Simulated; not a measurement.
# ThTe: single run

The command:

```bash
dft run input.yaml --threads 1 --pin off --max-ram 2560MiB --backend cpu --events-out ev --progress --plain --runs-dir out
```

input.yaml:

```yaml
crystal:
  lattice:
    - [7.60380284, 0.00609986, 0.01249574]
    - [0.00304942, 3.83381595, 0.00916551]
    - [0.00624787, 0.00916551, 3.82445682]
  atoms:
    - { symbol: Th, position: [0.008915, 0.021498, 0.038421] }
    - { symbol: Th, position: [0.473157, 0.042642, 0.998446] }
    - { symbol: Te, position: [0.240896, 0.508286, 0.512115] }
    - { symbol: Te, position: [0.761393, 0.531651, 0.493384] }
kpoints:
  mp_grid: { grid: [3, 5, 5], shift: [0.5, 0.0, 0.0] }
magnetization:
  spin_polarized: false
scf:
  occupations: { method: fermi_dirac, width: 0.103 }
hamiltonian:
  pseudopotentials: { kind: paw }
  xc: r2scan
  hubbard: { sites: [{ species: Th, l: f, u_eff: 8.0 }], double_counting: fll }
basis:
  ecutwfc: 500
output:
  forces: true
  stress: true
  eigenvalues: true
```

Origin of the cell: a known structure type with other elements, at an estimated volume, so it need not be a known compound.

Output (shortened):

```
SCF iter   1: F=—  HF=-40481.508849 eV  Δρ=3.96e-2  dr2=2.93e0  dr2_τ=2.10e-2
SCF iter   2: F=—  HF=-40481.076423 eV  Δρ=2.08e-2  dr2=5.76e-1  dr2_τ=2.53e-2
SCF iter   3: F=—  HF=-40481.033720 eV  Δρ=5.94e-3  dr2=3.96e-2  dr2_τ=3.35e-3
SCF iter   4: F=—  HF=-40481.034666 eV  Δρ=1.37e-3  dr2=4.11e-3  dr2_τ=7.86e-5
SCF iter   5: F=—  HF=-40481.035322 eV  Δρ=3.06e-4  dr2=1.69e-4  dr2_τ=4.04e-6
SCF iter   6: F=—  HF=-40481.035384 eV  Δρ=6.92e-5  dr2=7.98e-6  dr2_τ=1.95e-7
SCF iter   7: F=—  HF=-40481.035383 eV  Δρ=2.44e-5  dr2=1.10e-6  dr2_τ=1.55e-8
SCF iter   8: F=—  HF=-40481.035383 eV  Δρ=8.74e-6  dr2=1.31e-7  dr2_τ=2.83e-9
SCF iter   9: F=-40481.035383 eV  HF=-40481.035383 eV  Δρ=2.28e-6  dr2=1.00e-8  dr2_τ=1.54e-10
SCF 1 converged in 9 iterations: F = -40481.035383 eV  dr2 = 1.00e-8
SCF converged after 9 iterations
Free energy (F): -40481.035383 eV
Harris-Foulkes:  -40481.035383 eV  (|F-HF|=3.42e-10)
Internal energy: -40480.975845 eV  (E = F + TS)
E sigma→0 (E₀):  -40481.005614 eV
Entropy (-TS):   -0.059538 eV (-14.884 meV/atom)
Fermi energy:    16.052404 eV
--- Per-component energies (eV) ---
  E_band       = -375.198386
  E_kinetic    = 816.877136
  E_local      = -2711.588244  (includes V_loc(G=0)·N_el)
  E_nonlocal   = -318.794159
  E_hartree    = 1645.118784
  E_xc         = -983.357516
  E_vxc        = -623.546860  (∫ρ·V_xc dr)
  E_hubbard    = 1.284792  (on-site DFT+U / exact-exchange correction)
  E_vhub       = 1.264964  (the Hubbard potential's part of the band-sum identity)
  E_paw        = -33518.075169  (= ΣΔE_a)
  E_vpaw       = -862.671934  (= ΣTr[D̂ρ^β])
  E_aug_tail   = -0.000076  (compensation charges beyond the density's cutoff)
  E_vtau       = 33.022419  (kinetic-family band-sum trace: ∫τ·v_τ [+ j·A + Jᵃ·Aᵃ] dr)
  E_ewald      = -5413.306703
  E_core_change = 0.865309  (= ΣΔE_core)
  E_smearing   = -0.059538  (= −TS)
  Σ components = -40481.035383   (vs F -40481.035383, Δ=0.00e0)
--- Forces (eV/Å), atoms counted from 1 ---
  atom   1  Th    -1.540250    -0.019471    -0.830113
  atom   2  Th     2.256536    -0.512986     0.181779
  atom   3  Te     0.298996     0.691060     0.072730
  atom   4  Te    -1.015272    -0.158602     0.575610
  max |Σ_I F_I| component: 9.68e-6 eV/Å
--- Stress (GPa, compression-positive) ---
       12.701196      -0.230327      -0.402189
       -0.230327       9.815758      -0.549816
       -0.402189      -0.549816      10.118970
  P = ⅓ Tr σ = 10.8786 GPa (108.786 kbar)
Occupation matrices written to <dir>
```

Caveats: no spin-orbit coupling, though heavy elements are present; the k mesh is coarse if the cell is a metal.

Time: 55 s on 1 thread of Arm Neoverse V1, on a shared host, peak memory 0.78 GiB, from the program's own first density.
